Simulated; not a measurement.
The calculation used DFT PBE, scalar-relativistic, plane waves, PAW. All cells share a 420 eV cutoff and Γ-centred k meshes spaced at most about 0.3 Å⁻¹ (about 0.25 or finer for metals, 2π included). No spin polarisation in the final relaxations.

Temperature and zero-point effects are left out.

Two relaxed structures of Be₂Se₃:

A.

Space group P6/mmm (No. 191). a = 6.889 Å, b = 6.889 Å, c = 2.868 Å, α = 90.00°, β = 90.00°, γ = 120.00°
| atom | site | symmetry | x | y | z |
| --- | --- | --- | --- | --- | --- |
| Be | 2d | -6m2 | 0.3333 | 0.6667 | 0.5000 |
| Se | 3f | mmm | 0.5000 | 0.0000 | 0.0000 |

B.

Space group P-62m (No. 189). a = 6.470 Å, b = 6.470 Å, c = 2.937 Å, α = 90.00°, β = 90.00°, γ = 120.00°
```tsv
atom	site	symmetry	x	y	z
Be	2c	-6..	0.3333	0.6667	0.0000
Se	3f	m2m	0.3298	0.3298	0.0000
```

Question: Which would you expect to be lower, and how large is the difference?

Answer: B is lower, by 0.42 eV/atom. A has space group P6/mmm (No. 191), 23.6 Å³/atom and no gap on its mesh; B has space group P-62m (No. 189), 21.3 Å³/atom and no gap. Counting Se atoms around Be (those within 1.25 times the shortest such distance or 1.15 times the sum of covalent radii, 1.27 where that leaves under three), A has Be 6 and B has Be 3. The denser one is the lower, and pressure would at first widen the difference. In A, around Be lie 6 Se at 2.45 Å and 2 Be at 2.87 Å; Se is surrounded by 4 Be at 2.45 Å and 2 Se at 2.87 Å. In B, Be is surrounded by 3 Se at 2.17 Å; Se is surrounded by 2 Be at 2.17 Å. Both come from invented guesses.

Cells relaxed within their symmetry can be saddle points.

Timing: of two of the runs behind this (PBE cell relaxation; inputs of 5 atoms), the shorter took 2.2 min of wall time and the longer 2.8 min, on one thread of AMD EPYC (Zen 3). Launch command: `dft run input.yaml --threads 1 --pin off --max-ram 2560MiB --backend cpu --events-out ev --progress --plain --runs-dir out`. The hosts were shared, so the times are rough. The program was a development build.
